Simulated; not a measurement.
TiAs: the change of energy less free atoms and pressure with volume scale

Periodic Kohn-Sham DFT of a crystal at fixed atoms, scaled to volume_scale times the given cell; pressure positive in compression, energy less spherical unpolarised free atoms, largest_vzz the field gradient of largest size among the nuclei. The results are calculated, by an electronic-structure code.

The cell before it is scaled or strained (space group F-43m, No. 216):
```
CELL_PARAMETERS angstrom
0.00000 2.88130 2.88130
2.88130 0.00000 2.88130
2.88130 2.88130 0.00000
ATOMIC_POSITIONS crystal
Ti 0.00000 0.00000 0.00000
As 0.25000 0.25000 0.25000
```

Settings of every row: method all-electron LAPW; functional PBE; relativity scalar; k mesh 12x12x12; filling fermi-dirac; smearing width 0.03 eV; basis error target 1 meV/atom; nucleus gaussian.

Atom start moment: 0 on all atoms.

Limits: the cell comes from a prototype or a list of computed structures and needn't be the stable phase.

```csv
row,volume scale,V (Å³/atom),energy less free atoms (eV/atom),pressure (GPa)
1,0.95,22.724,-5.9625,4.205
2,0.975,23.322,-5.9739,1.966
3,1,23.92,?,?
4,1.025,24.518,-5.9741,-1.743
5,1.05,25.116,-5.9647,-3.273
```

Question: what energy less free atoms and pressure should row 3 give?

Worked fit of energy less free atoms. Take u = (V_r/V)^(2/3) − 1 with V_r = 23.92 Å³ an atom, which is twice the finite (Eulerian) strain; such expansions in the strain, on which the Birch-Murnaghan equation of state is built, carry the rest volume and the bulk modulus. The shown rows have u = 0.03479, 0.01702, -0.01633, -0.032. Least squares give energy less free atoms = −5.97745 − 0.0018 × u + 12.399 × u² eV/atom; a straight line predicts inner rows, each left out in turn, worse (root mean square 0.008 against 3e-05 eV/atom). All shown rows lie on it to the printed digit. Its lowest point lies at u = 0.0001, or V = 23.92 Å³ an atom, and the curvature there gives the bulk modulus at fixed shape and fractions, B = (4/9)(1 + u)² E″(u)/V = 73.8 GPa. The withheld row has u = 0, so the fit gives −5.97745 − 0.0018 × (0) + 12.399 × (0)² = -5.9775 eV/atom.

The calculation gave -5.9774 eV/atom. The fit lies 0.0001 eV/atom (0.67 % of the column's range) below it, one unit of the last digit.

Worked fit of pressure. Take u = (V_r/V)^(2/3) − 1 with V_r = 23.92 Å³ an atom, which is twice the finite (Eulerian) strain; such expansions in the strain, on which the Birch-Murnaghan equation of state is built, carry the rest volume and the bulk modulus. The shown rows have u = 0.03479, 0.01702, -0.01633, -0.032. Least squares give pressure = −0.0058 + 111.141 × u + 283.64 × u² GPa; a straight line predicts inner rows, each left out in turn, worse (root mean square 0.18 against 0.0051 GPa). The rows lie off it by 0.001, -0.002, 0.002, -0.001. The pressure vanishes at u = 0.0001, or V = 23.92 Å³ an atom, and there the bulk modulus at fixed shape and fractions is B = −V dP/dV = (2/3)(1 + u) dP/du = 74.1 GPa. The withheld row has u = 0, so the fit gives −0.0058 + 111.141 × (0) + 283.64 × (0)² = -0.006 GPa.

The calculation gave -0.007 GPa. The fit lies 0.001 GPa (14 % of the value, 0.013 % of the column's range) above it, one unit of the last digit.

Cost: 5 timed runs behind this (inputs of 2 atoms) took 29 to 35 s of wall time each (median 32 s), on one thread (processor not recorded). The program was a development build.
